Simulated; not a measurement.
An input for a plane-wave PAW code:

```yaml
crystal:
  lattice:
    - [0.0, 2.8201968466, 2.8201968466]
    - [2.8201968466, 0.0, 2.8201968466]
    - [2.8201968466, 2.8201968466, 0.0]
  atoms:
    - { symbol: Ni, position: [0.5, 0.5, 0.5], spin: 0.05 }
    - { symbol: Bi, position: [0.0, 0.0, 0.0] }
basis:
  ecutwfc: 420
  ecutrho_ratio: 4
kpoints:
  mp_grid: { grid: [12, 12, 12] }
hamiltonian:
  xc: pbe
scf:
  occupations: { method: gaussian, width: 0.05 }
output:
  forces: true
  stress: true
  eigenvalues: true
  populations: true
magnetization:
  spin_polarized: true
```

Launched as:
```sh
dft run input.yaml --threads 2 --pin off --max-ram 2662MiB --backend cpu --events-out ev --progress --plain --runs-dir out
```

The cell came from substitution into a structure type; no database entry of this phase was matched, which doesn't show that none exists.

**Question.** Before reading the output: what should come out?

**Answer.** Pressure -6.4 GPa, gap on the mesh zero (metallic), no spin moment left (PBE, scalar-relativistic).

The output:

```
Pseudopotentials: kind: paw
Pseudopotential: Ni, paw, valence charge 18, recommended cutoff 420 eV (normal), Ni.paw
Pseudopotential: Bi, paw, valence charge 15, recommended cutoff 420 eV (normal), Bi.paw
Crystal: 2 atoms, lattice volume = 44.861 Å³
Basis set: ecut = 420 eV, 893 PW (Γ), exchange–correlation on 54×54×54 points (8 copies of the dense FFT grid, shifted against one another)
Bands: 21, of which v1, the nominal top of the filled ones, is band 17 counted from 1 (16 counted from 0)
Symmetry: 48 space group operations
Space group: Fm-3m (ITA 225), of the structure as read, at distance tolerance 3.6e-5 Å
Magnetic group: BNS 225.116 (UNI 1618), of the structure as read, at distance tolerance 3.6e-5 Å
k-points: 72 of 1728
Initial density: superposition of atomic densities (chi_scale 0.1, normalization cell)
Starting moments: Σ|m| = 0.05 μB on 1 of 2 sites
Initial wavefunctions: pseudopotential atomic-orbital guess
Functional: x = pbe(κ = 0.804, μ = 0.21951), c = pbe(β = 0.06672)
```

```
SCF iter   1: F=—  HF=-18233.728875 eV  |F-HF|=—  |Δ(HF+E_count)|=         —  Δρ=3.87e-2 (↑3.41e-2 ↓3.87e-2)  dr2=2.14e0  dr2_m=2.38e-3  M=0.013 μB ∫|m|=0.016 μB
Mixer restart at iter 1: flushing history
SCF iter   2: F=—  HF=-18234.861000 eV  |F-HF|=—  |Δ(HF+E_count)|=    1.13e0  Δρ=1.70e-2 (↑1.41e-2 ↓1.70e-2)  dr2=6.07e-1  dr2_m=1.49e-3  M=0.010 μB ∫|m|=0.013 μB
SCF iter   3: F=—  HF=-18235.534700 eV  |F-HF|=—  |Δ(HF+E_count)|=   6.74e-1  Δρ=1.97e-2 (↑1.74e-2 ↓1.97e-2)  dr2=7.89e-1  dr2_m=6.42e-4  M=0.004 μB ∫|m|=0.007 μB
SCF iter   4: F=—  HF=-18235.796179 eV  |F-HF|=—  |Δ(HF+E_count)|=   2.61e-1  Δρ=9.80e-3 (↑9.80e-3 ↓9.42e-3)  dr2=7.30e-2  dr2_m=2.56e-5  M=0.001 μB ∫|m|=0.002 μB
SCF iter   5: F=—  HF=-18235.762175 eV  |F-HF|=—  |Δ(HF+E_count)|=   3.40e-2  Δρ=2.10e-3 (↑2.10e-3 ↓1.99e-3)  dr2=1.05e-2  dr2_m=2.44e-5  M=0.001 μB ∫|m|=0.002 μB
SCF iter   6: F=—  HF=-18235.759333 eV  |F-HF|=—  |Δ(HF+E_count)|=   2.84e-3  Δρ=2.33e-3 (↑2.33e-3 ↓2.30e-3)  dr2=6.18e-3  dr2_m=9.10e-8  M=0.000 μB ∫|m|=0.000 μB
SCF iter   7: F=—  HF=-18235.759579 eV  |F-HF|=—  |Δ(HF+E_count)|=   2.46e-4  Δρ=1.65e-4 (↑1.62e-4 ↓1.65e-4)  dr2=3.67e-5  dr2_m=4.73e-9  M= 0.000 μB ∫|m|=0.000 μB
SCF iter   8: F=—  HF=-18235.759598 eV  |F-HF|=—  |Δ(HF+E_count)|=   1.96e-5  Δρ=3.74e-5 (↑3.74e-5 ↓3.69e-5)  dr2=2.96e-6  dr2_m=9.02e-10  M= 0.000 μB ∫|m|=0.000 μB
SCF iter   9: F=—  HF=-18235.759601 eV  |F-HF|=—  |Δ(HF+E_count)|=   2.59e-6  Δρ=6.06e-5 (↑5.91e-5 ↓6.06e-5)  dr2=5.23e-6  dr2_m=2.55e-10  M= 0.000 μB ∫|m|=0.000 μB
SCF iter  10: F=—  HF=-18235.759601 eV  |F-HF|=—  |Δ(HF+E_count)|=   9.21e-8  Δρ=2.23e-5 (↑2.23e-5 ↓2.18e-5)  dr2=7.34e-7  dr2_m=1.89e-11  M= 0.000 μB ∫|m|=0.000 μB
SCF iter  11: F=—  HF=-18235.759601 eV  |F-HF|=—  |Δ(HF+E_count)|=   6.11e-8  Δρ=1.48e-5 (↑1.48e-5 ↓1.48e-5)  dr2=3.28e-7  dr2_m=8.42e-13  M= 0.000 μB ∫|m|=0.000 μB
SCF iter  12: F=—  HF=-18235.759601 eV  |F-HF|=—  |Δ(HF+E_count)|=   4.61e-9  Δρ=1.73e-6 (↑1.69e-6 ↓1.73e-6)  dr2=3.89e-9  dr2_m=1.65e-13  M=0.000 μB ∫|m|=0.000 μB
SCF iter  13: F=-18235.759601 eV  HF=-18235.759601 eV  |F-HF|=1.12e-9  |Δ(HF+E_count)|=  2.22e-10  Δρ=8.91e-7 (↑8.91e-7 ↓8.62e-7)  dr2=1.20e-9  dr2_m=8.80e-14  M=0.000 μB ∫|m|=0.000 μB
```

```
SCF 1 converged in 13 iterations: F = -18235.759601 eV  dr2 = 1.20e-9
SCF converged after 13 iterations
Magnetization: 0.0000 μB (16.5000 up, 16.5000 down)
Absolute magnetization: 0.0000 μB (∫|ρ↑−ρ↓|, with the PAW one-centre terms)
Per-site moments (μB) at R_I (Å): [(0.00000, 1.16333), (0.00000, 1.16333)]
Free energy (F): -18235.759601 eV
E sigma→0 (E₀):  -18235.758610 eV
Entropy (-TS):   -0.001982 eV (-0.991 meV/atom)
Fermi energy:    11.937956 eV
--- Per-component energies (eV) ---
  E_band       = -456.533123
  E_kinetic    = 585.217011
  E_local      = -5884.299170  (includes V_loc(G=0)·N_el)
  E_nonlocal   = 1205.318808
  E_hartree    = 2358.067020
  E_xc         = -233.172727
  E_vxc        = -249.836428  (∫ρ·V_xc dr)
  E_paw        = -12302.737395  (= ΣΔE_a)
  E_vpaw       = -829.070294  (= ΣTr[D̂ρ^β])
  E_aug_tail   = 0.000095  (compensation charges beyond the density's cutoff)
  E_ewald      = -3964.151261
  E_smearing   = -0.001982  (= −TS)
--- Forces (eV/Å), atoms counted from 1 ---
  atom   1  Ni     0.00000000     0.00000000     0.00000000
  atom   2  Bi     0.00000000     0.00000000     0.00000000
--- Stress (GPa, compression-positive) ---
       -6.424630       0.000000       0.000000
        0.000000      -6.424630       0.000000
        0.000000       0.000000      -6.424630
  P = ⅓ Tr σ = -6.4246 GPa (-64.246 kbar)
--- Band table (eV; the first three rows and the last of 144) ---
  k-point 0 ↑: bands = ["-90.4984", "-50.9264", "-50.9264", "-50.9264", "-10.6152", "-10.6152", "-10.6005", "-10.6005", "-10.6005", "-0.3373", "10.7142", "10.7142", "10.7142", "10.7608", "10.7608", "13.9991", "13.9991", "13.9991", "15.5861", "20.3536", "21.1979"]
  k-point 1 ↑: bands = ["-90.4984", "-50.9264", "-50.9264", "-50.9264", "-10.6149", "-10.6149", "-10.5999", "-10.5986", "-10.5986", "-0.2556", "10.6506", "10.6703", "10.6703", "10.7392", "10.7392", "12.9519", "14.0791", "14.0791", "16.4908", "19.8616", "20.9101"]
  k-point 2 ↑: bands = ["-90.4984", "-50.9265", "-50.9264", "-50.9264", "-10.6151", "-10.6151", "-10.5984", "-10.5925", "-10.5925", "-0.0169", "10.2703", "10.4740", "10.4740", "10.7748", "10.7748", "11.6878", "14.2863", "14.2863", "17.2099", "19.9553", "20.0901"]
  k-point 71 ↓: bands = ["-90.4984", "-50.9266", "-50.9266", "-50.9266", "-10.6290", "-10.6007", "-10.5849", "-10.5849", "-10.5492", "1.8880", "8.8282", "8.8282", "9.0600", "11.0620", "11.1720", "11.1720", "11.2043", "11.2865", "17.9793", "18.6510", "20.8369"]
--- Löwdin populations: 2 sites ---
  site symbol       q [e]    m [muB]
     0     Ni     17.6580     0.0000
     1     Bi     15.1789     0.0000
```

Run time: 4.8 s on 2 threads of Arm Neoverse V2 (shared host), peak memory 0.41 GiB.

Absolute energies hang on the potentials; compare differences alone.

For elements this heavy, spin–orbit coupling would shift levels and gaps; it isn't included here.
